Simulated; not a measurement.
# InBi: a single-point run

Wanted: a converged single-point run for InBi, and a check of what comes out. The structure is shown as the input types it. The cell is built on a prototype (zincblende) and needn't be the phase found in nature.

Method: density functional or hybrid calculation with the settings of its input, plane waves (as first typed).

4 further runs of the same task are left out: 4 that didn't finish.

### 1 The structure to begin with

The structure is cubic, space group F-43m (No. 216). Conventional cell: a = 6.762 Å, b = 6.762 Å, c = 6.762 Å, α = 90.00°, β = 90.00°, γ = 90.00°. Around In (site symmetry -43m) lie 4 Bi at 2.93 Å. Bi (site symmetry -43m) is surrounded by 4 In at 2.93 Å.

As a file:

```
In Bi
1.0
     0.00000    3.38078    3.38078
     3.38078    0.00000    3.38078
     3.38078    3.38078    0.00000
In Bi
1 1
Direct
  0.00000 0.00000 0.00000
  0.25000 0.25000 0.25000
```

### 2 The run

Input file input.yaml:

```yaml
crystal:
  lattice:
    - [0.0, 3.380778805, 3.380778805]
    - [3.380778805, 0.0, 3.380778805]
    - [3.380778805, 3.380778805, 0.0]
  atoms:
    - { symbol: In, position: [0.0, 0.0, 0.0] }
    - { symbol: Bi, position: [0.25, 0.25, 0.25] }
kpoints:
  mp_grid: { grid: [4, 4, 4] }
hamiltonian:
  xc: pbesol
scf:
  occupations: { method: fermi_dirac, width: 0.02 }
  n_extra_bands: 4
  max_iter: 85
output:
  forces: true
  stress: true
  eigenvalues: true
basis:
  ecutwfc: 80
```

On the command line:

```
dft run input.yaml --threads 4 --pin off --max-ram 3686MiB --backend cpu --events-out ev --progress --plain --runs-dir out
```

What happens when this is run?

The run converged and reported no error, with warnings (cutoff below recommended). It gives a pressure of -95 GPa, which is large.

Look at the input: basis.ecutwfc is 80. With so few plane waves the basis is incomplete by a wide margin. The potentials' recommended cutoff is 420 eV.

To check: delete basis.ecutwfc (the default then holds).

Of two timed runs behind this (inputs of 2 atoms), the shorter needed 2 s of wall time and the longer 4.2 s, on 4 threads (processor not recorded). Of these: PBEsol single point, 4.2 s. The program was a development build.
